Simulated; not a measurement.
Method: DFT PBE, scalar-relativistic, plane waves, PAW. All cells share a 420 eV cutoff and Γ-centred k meshes spaced at most about 0.3 Å⁻¹ (about 0.25 or finer for metals, 2π included). No spin polarisation.

These are static total energies at zero pressure.

Compare these two cells of Rb₃Zn₂, each relaxed at this level.

A.

Space group I4/mmm (No. 139). a = 7.059 Å, b = 7.059 Å, c = 10.472 Å, α = 90.00°, β = 90.00°, γ = 90.00°
```
atom  site  symmetry       x       y       z
  Rb    4d      -4m2  0.0000  0.5000  0.2500
  Rb    2a     4/mmm  0.0000  0.0000  0.0000
  Zn    4e       4mm  0.5000  0.5000  0.1207
```

B.

Space group R-3c:H (No. 167). a = 9.034 Å, b = 9.034 Å, c = 23.369 Å, α = 90.00°, β = 90.00°, γ = 120.00°
```json
{"atom": "Rb", "site": "18e", "symmetry": ".2", "x": "0.0486", "y": "0.3333", "z": "0.0833"}
{"atom": "Zn", "site": "12c", "symmetry": "3.", "x": "0.6667", "y": "0.3333", "z": "0.1387"}
```

Task: Which would you expect to be lower, and how large is the difference?

Result: B is lower, by 27 meV/atom. A has space group I4/mmm (No. 139), 52.2 Å³/atom and no gap on its mesh; B has space group R-3c (No. 167), 55.1 Å³/atom and no gap. Counting all near atoms (those within 1.25 times the shortest distance at each site; a plus sign parts nearer from farther groups; a slash parts the counts of unlike sites), A has Rb 4+4/2+8, Zn 1 and B has Rb 4, Zn 1. The lower one is the more open, so pressure narrows the difference. Even the lower one lies +0.15 eV/atom against the reference forms of the elements (uncorrected), so neither is stable at this level. In A, Rb on a site of symmetry -4m2 has 4 Zn at 3.78 Å and 4 Rb at 4.39 Å; Rb on a site of symmetry 4/mmm is surrounded by 2 Zn at 3.97 Å and 8 Rb at 4.39 Å; Zn is surrounded by 1 Zn at 2.53 Å and 5 Rb at 3.78–3.97 Å. In B, Rb has 4 Zn at 3.68–3.84 Å and 8 Rb at 4.81–4.88 Å; around Zn lie 1 Zn at 2.59 Å and 6 Rb at 3.68–3.84 Å. Both come from invented guesses.

The k mesh leaves some 4 meV/atom of noise in the energy of each metallic cell. Cells relaxed within their symmetry can be saddle points.
